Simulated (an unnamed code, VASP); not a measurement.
## One calculation of Cr, two programs

```
CELL_PARAMETERS angstrom
2.45667 0.00000 0.00000
-1.22833 2.12754 0.00000
0.00000 0.00000 4.39515
ATOMIC_POSITIONS crystal
Cr 0.00000 0.00000 0.00000
Cr 0.33333 0.66667 0.50000
```

The cell was built by a generator and needn't be a form met in nature.

Alike in both runs: functional PBEsol; k mesh 21 × 21 × 10; occupations gaussian, width 0.1 eV; no spin polarisation.

The unnamed code relaxed the structure, and its values are those at the end. VASP's run is a single point on that final structure, the one shown.

```csv
,VASP,unnamed code
version,VASP 6.6.1,unnamed code
potentials or method,"VASP PAW PBE potentials, release 64 (Cr_pv)","scalar-relativistic, plane waves, PAW"
plane-wave cutoff (eV),520,420
valence electrons in the cell,24,28
```

```tsv
	VASP	unnamed code	unnamed code less VASP
gap on the k mesh at the Fermi level (eV)	none	none	-
pressure (GPa)	-0.4	0.0	+0.42
```

A gap of «none» marks a metal or a gap that the smearing closes. The two sets of potentials don't hold the same shells in valence.

Caveats: the PAW data sets were made with another functional, which shifts forces and pressure a little (VASP); the run has no spin polarisation. Spin polarisation is off, so any magnetic state and its effect on volume and gap are missing.

Run times:

- unnamed code: 12 s of wall time on 2 threads of an Arm Neoverse V2, started by `dft run input.yaml --threads 2 --pin off --max-ram 4096MiB --backend cpu --events-out ev --progress --plain --runs-dir out`.

Each time is that of a single run on a shared host, so it is rough. The unnamed code's time covers its whole relaxation, of 4 steps. The unnamed code was a development build.
